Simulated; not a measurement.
An input:

```yaml
crystal:
  lattice:
    - [-1.7503802745, 1.4415807909, 1.2844347146]
    - [1.4415807909, -1.7503802745, 1.2844347146]
    - [3.2944172979, 3.2944172979, -1.8500015344]
  atoms:
    - { symbol: Ni, position: [0.9584903673, 0.0415096327, 0.0], spin: 0.698 }
    - { symbol: Ni, position: [0.7915096327, 0.2084903673, 0.5], spin: 0.698 }
hamiltonian:
  xc: rpbe
  pseudopotentials:
    kind: paw
    paw:
      Ni: "pseudopotentials/Ni.paw"
basis:
  ecutwfc: 420
  fft_grid_basis: typed
kpoints:
  mp_grid: { grid: [18, 18, 9], shift: [0, 0, 0] }
magnetization:
  spin_polarized: true
scf:
  occupations: { method: fermi_dirac, width: 0.05 }
  lower_state_search: "off"
output:
  stress: true
```

and its output:

```
Engine: dft, x86_64-unknown-linux-gnu
Pseudopotentials: kind: paw
Pseudopotential: Ni, paw, valence charge 18, recommended cutoff 420 eV (normal) 
Functional definition: RPBE
  parameter kappa = 0.804
  parameter beta = 0.06672455060314922
  exchange = rpbe_x(kappa = kappa, mu = beta*pi^2/3)
  correlation = pbe_c(beta = beta)
Crystal: 2 atoms, lattice volume = 25.190 Å³
Basis set: ecut = 420 eV, 525 PW (Γ)
Bands: 23, of which v1, the nominal top of the filled ones, is band 18 counted from 1 (17 counted from 0)
Symmetry: 4 space group operations
Space group: C2/c (ITA 15), of the structure as read, at distance tolerance 2.9e-5 Å
Magnetic group: BNS 15.85 (UNI 92), of the structure as read, at distance tolerance 2.9e-5 Å
k-points: 775 of 2916
Non-local potential: Ni, projectors of the file, l = 0: 3, l = 1: 2, l = 2: 3, l = 3: 1
PAW form: soft (Blöchl's): semilocal exchange-correlation on the pseudo side does not see the compensation charge
PAW frozen core: Ni, regenerated for the run's functional, and the local potential with it (the file was generated under x = pbe(κ = 0.804, μ = 0.2195149727645171), c = pbe(β = 0.06672455060314922))
PAW one-centre angular grid: Ni, 590 points (default); XC on 64 Gauss nodes
Initial density: superposition of atomic densities (chi_scale 0.1, normalization cell)
Starting moments: Σ|m| = 1.396 μB on 2 of 2 sites
Initial wavefunctions: pseudopotential atomic-orbital guess
Functional: x = rpbe, c = pbe(β = 0.06672455060314922)
iter 1 solved again at ethr=2.42e-3 eV; its pass at ethr=3.10e-3 eV (dr2=8.71e-1 eV) is discarded
SCF iter   1: F=—  HF=-11689.357598 eV  |F-HF|=—  |Δ(HF+E_count)|=         —  Δρ=4.52e-2 (↑4.52e-2 ↓3.46e-2)  dr2=8.70e-1  dr2_m=1.19e-2  M=1.207 μB ∫|m|=1.277 μB  β_m=0.30  ethr=2.42e-3  ⟨swp⟩=1.0  Hψ=179589  notcnv=0
SCF iter   2: F=—  HF=-11689.289912 eV  |F-HF|=—  |Δ(HF+E_count)|=   6.77e-2  Δρ=1.71e-2 (↑1.71e-2 ↓5.55e-3)  dr2=4.94e-2  dr2_m=1.96e-2  M=1.261 μB ∫|m|=1.355 μB  β_m=1.00  ethr=2.42e-3  ⟨swp⟩=2.6  Hψ=56320  notcnv=0
SCF iter   3: F=—  HF=-11689.288082 eV  |F-HF|=—  |Δ(HF+E_count)|=   1.83e-3  Δρ=1.05e-2 (↑1.05e-2 ↓3.47e-3)  dr2=2.95e-2  dr2_m=3.72e-3  M=1.256 μB ∫|m|=1.423 μB  β_m=1.00  ethr=1.37e-4  ⟨swp⟩=2.0  Hψ=50634  notcnv=0  defer=30
SCF iter   4: F=—  HF=-11689.275654 eV  |F-HF|=—  |Δ(HF+E_count)|=   1.24e-2  Δρ=4.70e-3 (↑1.67e-3 ↓4.70e-3)  dr2=1.09e-3  dr2_m=2.14e-3  M=1.279 μB ∫|m|=1.470 μB  β_m=1.00  ethr=8.20e-5  ⟨swp⟩=2.0  Hψ=50196  notcnv=0  defer=30
SCF iter   5: F=—  HF=-11689.280262 eV  |F-HF|=—  |Δ(HF+E_count)|=   4.61e-3  Δρ=3.15e-3 (↑6.95e-4 ↓3.15e-3)  dr2=8.49e-4  dr2_m=7.56e-4  M=1.296 μB ∫|m|=1.496 μB  β_m=1.00  ethr=3.02e-6  ⟨swp⟩=2.0  Hψ=53620  notcnv=0  defer=30
SCF iter   6: F=—  HF=-11689.284656 eV  |F-HF|=—  |Δ(HF+E_count)|=   4.39e-3  Δρ=2.26e-3 (↑7.29e-4 ↓2.26e-3)  dr2=3.57e-4  dr2_m=5.04e-4  M=1.311 μB ∫|m|=1.517 μB  β_m=1.00  ethr=2.36e-6  ⟨swp⟩=2.0  Hψ=51583  notcnv=0  defer=30
SCF iter   7: F=—  HF=-11689.287103 eV  |F-HF|=—  |Δ(HF+E_count)|=   2.45e-3  Δρ=1.89e-3 (↑5.86e-4 ↓1.89e-3)  dr2=2.68e-4  dr2_m=3.45e-4  M=1.324 μB ∫|m|=1.534 μB  β_m=1.00  ethr=9.92e-7  ⟨swp⟩=1.7  Hψ=49779  notcnv=0  defer=30
SCF iter   8: F=—  HF=-11689.288892 eV  |F-HF|=—  |Δ(HF+E_count)|=   1.79e-3  Δρ=1.18e-3 (↑8.32e-4 ↓1.18e-3)  dr2=1.86e-5  dr2_m=2.31e-4  M=1.334 μB ∫|m|=1.548 μB  β_m=0.30  ethr=7.43e-7  ⟨swp⟩=1.5  Hψ=43675  notcnv=0  defer=30
Mixer restart at iter 8: flushing history
spin-set hold released at iteration 8 (site moments contracting): the magnetisation degrees of freedom join the quasi-Newton model from the next iteration; the mixer history was flushed
SCF iter   9: F=—  HF=-11689.290629 eV  |F-HF|=—  |Δ(HF+E_count)|=   1.74e-3  Δρ=1.70e-3 (↑1.38e-3 ↓1.70e-3)  dr2=1.68e-5  dr2_m=5.46e-4  M=1.344 μB ∫|m|=1.560 μB  β_m=0.44  ethr=5.17e-8  ⟨swp⟩=2.0  Hψ=63649  notcnv=0  defer=30
SCF iter  10: F=—  HF=-11689.292744 eV  |F-HF|=—  |Δ(HF+E_count)|=   2.12e-3  Δρ=1.81e-3 (↑1.81e-3 ↓1.78e-3)  dr2=5.92e-7  dr2_m=7.45e-4  M=1.372 μB ∫|m|=1.595 μB  β_m=0.82  ethr=4.68e-8  ⟨swp⟩=2.4  Hψ=69458  notcnv=0  defer=30
SCF iter  11: F=—  HF=-11689.293236 eV  |F-HF|=—  |Δ(HF+E_count)|=   4.92e-4  Δρ=1.39e-3 (↑8.08e-4 ↓1.39e-3)  dr2=6.81e-4  dr2_m=2.05e-5  M=1.405 μB ∫|m|=1.638 μB  β_m=0.53  ethr=1.65e-9  ⟨swp⟩=3.5  Hψ=93217  notcnv=0  defer=30
SCF iter  12: F=—  HF=-11689.293115 eV  |F-HF|=—  |Δ(HF+E_count)|=   1.21e-4  Δρ=4.31e-4 (↑2.22e-4 ↓4.31e-4)  dr2=5.91e-5  dr2_m=3.76e-6  M=1.403 μB ∫|m|=1.636 μB  β_m=0.39  ethr=1.65e-9  ⟨swp⟩=3.2  Hψ=95634  notcnv=0  defer=30
SCF iter  13: F=—  HF=-11689.293108 eV  |F-HF|=—  |Δ(HF+E_count)|=   7.08e-6  Δρ=8.88e-5 (↑6.58e-5 ↓8.88e-5)  dr2=3.01e-6  dr2_m=2.34e-7  M=1.402 μB ∫|m|=1.635 μB  β_m=0.63  ethr=1.65e-9  ⟨swp⟩=2.5  Hψ=68543  notcnv=0  defer=30
iter 14 did not close the SCF: its close was put off for a magnetic moment that had not settled (scf_convergence_deferred on its scf_iter line)
SCF iter  14: F=-11689.293108 eV  HF=-11689.293108 eV  |F-HF|=9.28e-9  |Δ(HF+E_count)|=   1.05e-7  Δρ=1.56e-5 (↑9.12e-6 ↓1.56e-5)  dr2=4.38e-8  dr2_m=1.76e-8  M=1.402 μB ∫|m|=1.635 μB  β_m=0.65  ethr=2.78e-10  ⟨swp⟩=3.1  Hψ=147148  notcnv=0
SCF iter  15: F=-11689.293108 eV  HF=-11689.293108 eV  |F-HF|=1.56e-9  |Δ(HF+E_count)|=   1.97e-8  Δρ=3.33e-6 (↑1.55e-6 ↓3.33e-6)  dr2=8.01e-10  dr2_m=1.09e-9  M=1.402 μB ∫|m|=1.635 μB  ethr=1.22e-10  ⟨swp⟩=2.5  Hψ=117680  notcnv=0
SCF 1 converged in 15 iterations: F = -11689.293108 eV  dr2 = 8.01e-10
SCF converged after 15 iterations
Magnetization: 1.4019 μB (18.7010 up, 17.2990 down)
Absolute magnetization: 1.6368 μB (∫|ρ↑−ρ↓|, with the PAW one-centre terms)
Spin contamination: 0.0219 ħ² per cell (⟨S²⟩ above its minimum at these occupations)
Per-site moments (μB) at R_I (Å): [(0.7494026460701944, 1.074861689998787), (0.7494026460701952, 1.074861689998787)]
Free energy (F): -11689.293108 eV
Harris-Foulkes:  -11689.293108 eV  (|F-HF|=1.56e-9)
Internal energy: -11689.250567 eV  (E = F + TS)
E sigma→0 (E₀):  -11689.271837 eV
Entropy (-TS):   -0.042541 eV (-21.271 meV/atom)
Fermi energy:    15.266028 eV
--- Per-component energies (eV) ---
  E_band       = -665.761851
  E_kinetic    = 558.762198
  E_local      = -7353.837634  (includes V_loc(G=0)·N_el)
  E_nonlocal   = 1275.021736
  E_hartree    = 3062.546995
  E_xc         = -166.777261
  E_vxc        = -214.542440  (∫ρ·V_xc dr)
  E_paw        = -3273.444186  (= ΣΔE_a)
  E_vpaw       = -1056.263550  (= ΣTr[D̂ρ^β])
  E_aug_tail   = 0.000949  (compensation charges beyond the density's cutoff)
  E_ewald      = -5791.434673
  E_core_change = -0.088691  (= ΣΔE_core)
  E_smearing   = -0.042541  (= −TS)
  E_closure    = -0.000000  (closes the sum)
  Σ components = -11689.293108   (vs F -11689.293108, Δ=0.00e0)
--- Stress (GPa, compression-positive) ---
      -15.170003      -0.126523      -0.036263
       -0.126523     -15.170003      -0.036263
       -0.036263      -0.036263     -15.052484
  P = ⅓ Tr σ = -15.1308 GPa (-151.308 kbar)
```

Run time: the RPBE equation of state behind this (2 atoms in its input) took 26 s of wall time on 2 threads (processor not recorded). The program was a development build.
